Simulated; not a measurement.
Method: DFT PBE, scalar-relativistic, plane waves, PAW. All cells share a 420 eV cutoff and Γ-centred k meshes spaced at most about 0.3 Å⁻¹ (about 0.25 or finer for metals, 2π included). No spin polarisation in the final relaxations.

These are static total energies at zero pressure. All come from trial cells, and lower structures may exist.

Question: These unrelaxed guesses for InGaN₂ are each relaxed within their symmetry. Order them by the energy at which they end, lowest first.
A.

```
In Ga N
1.0
     1.78760    1.03207    5.83826
    -1.78760    1.03207    5.83826
     0.00000   -2.06414    5.83826
In Ga N
1 1 2
Direct
  0.50000 0.50000 0.50000
  0.00000 0.00000 0.00000
  0.25000 0.25000 0.25000
  0.75000 0.75000 0.75000
```

B.

```
In Ga N
1.0
     3.57519    0.00000    0.00000
     0.00000    3.57519    0.00000
     0.00000    0.00000    5.05609
In Ga N
1 1 2
Direct
  0.50000 0.50000 0.00000
  0.00000 0.00000 0.50000
  0.00000 0.00000 0.00000
  0.50000 0.50000 0.50000
```

C.

```
In Ga N
1.0
     1.78760    1.03207    5.83826
    -1.78760    1.03207    5.83826
     0.00000   -2.06414    5.83826
In Ga N
1 1 2
Cartesian
  0.0000 0.0000 0.0000
  0.0000 0.0000 8.7574
  0.0000 0.0000 6.5680
  0.0000 0.0000 15.3254
```

D.

```
In Ga N
1.0
     3.57519    0.00000    0.00000
     0.00000    3.57519    0.00000
     0.00000    0.00000    5.05609
In Ga N
1 1 2
Direct
  0.50000 0.50000 0.50000
  0.00000 0.00000 0.00000
  0.00000 0.50000 0.75000
  0.50000 0.00000 0.25000
```

Answer: D (ends in P-4m2, 0 meV/atom), C (ends in R3m, 26 meV/atom), A (ends in R-3m, 0.35 eV/atom), B (ends in P4/mmm, 0.40 eV/atom).

With atoms moved at random, R3m came back. Other cells relaxed within their symmetry can be saddle points. Some candidate types were left out of the draw beforehand, so a known form may be missing.

Time and hardware: 4 of the runs behind this (PBE cell relaxation; inputs of 4 atoms) took 42 to 93 s of wall time each, on one thread of Arm Neoverse V1. Launch command: `dft run input.yaml --threads 1 --pin off --max-ram 2560MiB --backend cpu --events-out ev --progress --plain --runs-dir out`. The hosts were shared, and the program was a development build.
